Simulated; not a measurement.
This is a relaxation of cell and atoms with a plane-wave code on an ordered 8-atom cell of AlGa3Sb4 on the zincblende lattice (I-42m); the level of theory is r2SCAN. The starting cell comes from a relaxation with PBE.

The input:
```yaml
crystal:
  lattice:
    - [-3.10809656, 3.10809656, 6.2164615396]
    - [3.10809656, -3.10809656, 6.2164615396]
    - [3.10809656, 3.10809656, -6.2164615396]
  atoms:
    - { symbol: Al, position: [0.0, 0.0, 0.0] }
    - { symbol: Sb, position: [0.3754154006, 0.3754154006, 0.5007588967] }
    - { symbol: Ga, position: [0.75, 0.25, 0.5] }
    - { symbol: Sb, position: [0.125343496, 0.6245845994, 0.0] }
    - { symbol: Ga, position: [0.5, 0.5, 0.0] }
    - { symbol: Sb, position: [0.874656504, 0.874656504, 0.4992411033] }
    - { symbol: Ga, position: [0.25, 0.75, 0.5] }
    - { symbol: Sb, position: [0.6245845994, 0.125343496, 0.0] }
kpoints:
  mp_grid: { grid: [6, 6, 6] }
hamiltonian:
  xc: r2scan
scf:
  occupations: { method: fermi_dirac, width: 0.02 }
relax:
  f_tol: 0.005
  cell: {}
output:
  write_density: true
  write_potential: true
  elf: true
  volumetric_format: npy
```

Command: `dft run input.yaml --threads 4 --pin off --max-ram 6451MiB --backend cpu --events-out ev --progress --plain --runs-dir out`.

**Question.** It ran on 4 threads of Intel(R) Xeon(R) 6975P-C (Granite Rapids), on a shared host, load about 0.2 per core. About how long did it take, and how much host memory at the peak?

**Answer.** About 51 s, with a peak of 1.8 GiB.

The log, with set-up remarks and timings taken out:
```
Pseudopotential: Al, paw, valence charge 3, recommended cutoff 500 eV (meta_gga)
Pseudopotential: Sb, paw, valence charge 15, recommended cutoff 500 eV (meta_gga)
Pseudopotential: Ga, paw, valence charge 13, recommended cutoff 500 eV (meta_gga)
Functional definition: r2SCAN
Crystal: 8 atoms, lattice volume = 240.211 Å³
Basis set: ecut = 500 eV, 6075 PW (Γ)
Bands: 62, of which v1, the nominal top of the filled ones, is band 51 counted from 1 (50 counted from 0)
Symmetry: 8 space group operations
Space group: I-42m (ITA 121)
k-points: 30 of 216 (time reversal used)
relax step 1: F+E_penalty+E_count = -37909.60174950 eV  max|allowed force component| = 3.163e-2 eV/Å  Δτ_max = 0.0000 Å  P = -1.726 GPa  Ω = 240.211 Å³
relax step 2: F+E_penalty+E_count = -37909.62006385 eV  max|allowed force component| = 5.255e-2 eV/Å  Δτ_max = 0.0139 Å  P = +1.554 GPa  Ω = 225.834 Å³
relax step 3: F+E_penalty+E_count = -37909.64911695 eV  max|allowed force component| = 9.858e-3 eV/Å  Δτ_max = 0.0081 Å  P = -0.090 GPa  Ω = 232.410 Å³
relax step 4: F+E_penalty+E_count = -37909.64930058 eV  max|allowed force component| = 3.485e-3 eV/Å  Δτ_max = 0.0015 Å  P = -0.005 GPa  Ω = 232.041 Å³
relax step 5: F+E_penalty+E_count = -37909.64821964 eV  max|allowed force component| = 3.494e-3 eV/Å  Δτ_max = 0.0000 Å  P = -0.009 GPa  Ω = 232.041 Å³  (SCF on a basis re-selected at this cell)
SCF converged after 6 iterations
Free energy (F): -37909.648220 eV
Fermi energy:    7.376803 eV
--- Forces (eV/Å), atoms counted from 1 ---
  atom   1  Al      0.00000      0.00000      0.00000
  atom   2  Sb    -0.00199    -0.00199    -0.00349
  atom   3  Ga      0.00000      0.00000      0.00000
  atom   4  Sb      0.00199    -0.00199      0.00349
  atom   5  Ga      0.00000      0.00000      0.00000
  atom   6  Sb      0.00199      0.00199    -0.00349
  atom   7  Ga      0.00000      0.00000      0.00000
  atom   8  Sb    -0.00199      0.00199      0.00349
--- Stress (GPa, compression-positive) ---
       -0.010130       0.000000       0.000000
        0.000000      -0.010130       0.000000
        0.000000       0.000000      -0.006803
  P = ⅓ Tr σ = -0.0090 GPa (-0.090 kbar)
--- Relaxed structure (4 steps of the walk, 4 accepted, 1 SCFs on fresh bases) ---
  F+E_penalty+E_count = -37909.64821964 eV   max|allowed force component| = 3.494e-3 eV/Å
  cell:  # Å, volume = 232.0409 Å³
    - [-3.072613, 3.072613, 6.144532]
    - [3.072613, -3.072613, 6.144532]
    - [3.072613, 3.072613, -6.144532]
  atoms:
    - { symbol: Al, position: [0.000000, 0.000000, 0.000000] }
    - { symbol: Sb, position: [0.376438, 0.376438, 0.502231] }
    - { symbol: Ga, position: [0.750000, 0.250000, 0.500000] }
    - { symbol: Sb, position: [0.125793, 0.623562, 0.000000] }
    - { symbol: Ga, position: [0.500000, 0.500000, 0.000000] }
    - { symbol: Sb, position: [0.874207, 0.874207, 0.497769] }
    - { symbol: Ga, position: [0.250000, 0.750000, 0.500000] }
    - { symbol: Sb, position: [0.623562, 0.125793, 0.000000] }
```

Planar averages along the third cell vector, from rho_z.tsv and v_z.tsv (valence density with its augmentation; electrostatic potential energy of an electron, of which only differences have a meaning):
```
z (Å)  ρ (e/Å³)  v_es (eV)
 0.00     0.922       2.98
 0.50     0.576       3.38
 1.00     0.249       4.71
 1.51     0.162       6.72
 2.01     0.152       7.38
 2.51     0.202       5.74
 3.01     0.433       3.84
 3.51     1.062       2.87
 3.89     1.185       2.78
 4.39     0.559       3.50
 4.89     0.232       5.21
 5.39     0.158       7.13
 5.90     0.155       7.11
 6.40     0.214       5.20
 6.90     0.464       3.61
 7.40     0.892       3.00
```

In 4 steps the volume changed by -3.4 %; between the first SCF and the last, each on a basis chosen for its cell, the energy fell by 5.8 meV an atom. At the end: it is tetragonal, I-42m (No. 121); a = 6.145 Å, c = 12.289 Å in the conventional setting, 29.01 Å³ an atom. Al is surrounded by 4 Sb at 2.67 Å; Sb is surrounded by 3 Ga at 2.66 Å and 1 Al at 2.67 Å; Ga is surrounded by 4 Sb at 2.66 Å.

The calculation is spin-unpolarised, and the structure need not be a phase that has been made.
